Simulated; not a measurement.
# Which starts lead to the lowest In3AuF3 cell?

The calculation used DFT PBE, scalar-relativistic, plane waves, PAW. The screen uses 420 eV, coarse Γ-centred meshes (up to 0.6 Å⁻¹ on the start cell), Gaussian smearing of 0.2 eV, tolerances of 0.08 eV/Å and 0.8 GPa and 16 steps at most, with the symmetry of each start kept. No spin polarisation. Energies are free energies per atom, good to about 0.1 eV/atom between metallic cells, end volumes are rough, and groups of ends are read at 0.1 Å.

The candidates are structure types from databases with the species swapped and random cells on Wyckoff sites, with guessed sizes.

```
 #              made from                           sites  V start (Å³/atom)
 1    random sites (P4mm)      In 2c, 1a; Au 1b; F 1a, 2c               22.1
 2    random sites (R-3m)          In 9e; Au 3a; F 3b, 6c               22.7
 3  La3GaBr3 cell (Pm-3m)              In 3d; Au 1b; F 3c               20.2
 4    random sites (Amm2)      In 2b, 4c; Au 2b; F 4d, 2b               17.9
 5   random sites (I-4m2)      In 2a, 4e; Au 2c; F 4f, 2b               20.6
 6  random sites (P6/mmm)          In 1a, 2d; Au 1b; F 3g               18.0
 7   random sites (Pm-3m)              In 3c; Au 1a; F 3d               21.1
 8  random sites (P6/mmm)          In 3f; Au 1a; F 2c, 1b               21.7
 9   random sites (Pm-3m)              In 3d; Au 1a; F 3c               19.6
10   random sites (P-6m2)  In 1b, 1d, 1a; Au 1e; F 2i, 1f               22.0
11  La3GaBr3 cell (Pm-3m)              In 3c; Au 1b; F 3d               19.6
12   random sites (P-6m2)      In 2i, 1e; Au 1a; F 1b, 2g               20.4
13  random sites (P6/mmm)          In 3g; Au 1a; F 2d, 1b               19.8
14    random sites (R-3m)          In 6c, 3a; Au 3b; F 9e               22.4
15  random sites (P4/mmm)      In 2g, 1c; Au 1a; F 2e, 1d               21.1
16    random sites (Pmm2)      In 2h, 1a; Au 1b; F 1c, 2h               18.3
17  random sites (P6/mmm)          In 3f; Au 1b; F 2e, 1a               19.7
18     random sites (P-6)          In 2h, 1d; Au 1f; F 3k               22.7
19   Ca3BN3 cell (P4/mmm)      In 2h, 1a; Au 1b; F 2g, 1c               17.5
20    random sites (R-3m)          In 9e; Au 3b; F 6c, 3a               22.7
21    random sites (C2/m)      In 4g, 2d; Au 2b; F 2c, 4f               20.0
22   random sites (P-62m)          In 3f; Au 1a; F 2d, 1b               20.0
23    random sites (P3m1)      In 3d; Au 1a; F 1b, 1c, 1a               19.4
24     Mg3BN3 cell (Pmmm)      In 1a, 2t; Au 1c; F 1f, 2q               15.6
```

Question: What does the screen give?

Answer: The lowest end has space group P4mm (No. 99) and 23.1 Å³/atom; only candidate 1 reaches it. The lowest start before relaxing, candidate 9, ends close behind. 3 other ends lie within 0.1 eV/atom of it, so the top isn't resolved yet.

| # | E start (eV/atom) | E end (eV/atom) | end group | V end (Å³/atom) | finished | same end as |
| --- | --- | --- | --- | --- | --- | --- |
| 1 | 0.69 | 0.00 | P4mm | 23.1 | yes | - |
| 9 | 0.08 | 0.06 | Pm-3m | 20.9 | yes | - |
| 11 | 0.08 | 0.06 | Pm-3m | 20.9 | yes | 9 |
| 16 | 1.22 | 0.08 | Pmm2 | 23.1 | stopped early | - |
| 5 | 6.47 | 0.09 | I-4m2 | 20.6 | stopped early | - |
| 24 | 2.34 | 0.16 | P4/mmm | 19.4 | yes | - |
| 19 | 3.21 | 0.16 | P4/mmm | 19.4 | stopped early | 24 |
| 4 | 1.93 | 0.20 | Amm2 | 24.1 | stopped early | - |
| 2 | 2.05 | 0.24 | R-3m | 19.0 | yes | - |
| 14 | 1.10 | 0.27 | R-3m | 20.1 | yes | - |
| 21 | 1.34 | 0.30 | C2/m | 17.8 | yes | - |
| 20 | 1.99 | 0.32 | R-3m | 21.1 | yes | - |
| 22 | 1.48 | 0.33 | P-62m | 20.1 | yes | - |
| 6 | 7.27 | 0.43 | P6/mmm | 35.3 | stopped early | - |
| 23 | 1.48 | 0.44 | P3m1 | 29.4 | yes | - |
| 7 | 0.48 | 0.48 | Pm-3m | 21.1 | yes | - |
| 3 | 0.48 | 0.48 | Pm-3m | 21.0 | yes | 7 |
| 12 | 0.95 | 0.49 | P-6m2 | 25.9 | yes | - |
| 13 | 5.81 | 0.61 | P6/mmm | 32.4 | stopped early | - |
| 15 | 4.64 | 0.68 | P4/mmm | 21.8 | yes | - |
| 10 | 3.32 | 0.68 | P-6m2 | 30.9 | yes | - |
| 17 | 5.23 | 0.86 | P6/mmm | 40.3 | yes | - |
| 18 | 4.25 | 0.87 | P-6 | 39.0 | yes | - |
| 8 | 7.89 | 1.11 | P6/mmm | 24.6 | stopped early | - |

Energies count from the lowest end; groups are read at 0.1 Å. Cells stopped early, at the step cap or the time limit, are upper bounds. Ends are matched loosely, so a merged end can be a slightly distorted copy, and ends listed apart can be strained forms of one structure.

No dispersion correction is applied, so the spacing and binding between layers, chains or molecules are poorly described (P4mm, P4/mmm), and this can change margins and order among such cells. These runs have no spin–orbit coupling, which can matter for Au. A magnetic state wasn't ruled out in cells without spin, among them Pm-3m. The runs shown took about 35 CPU minutes on Arm Neoverse V1, a shared host. Some candidate types were left out of the draw beforehand, so a known form may be missing.
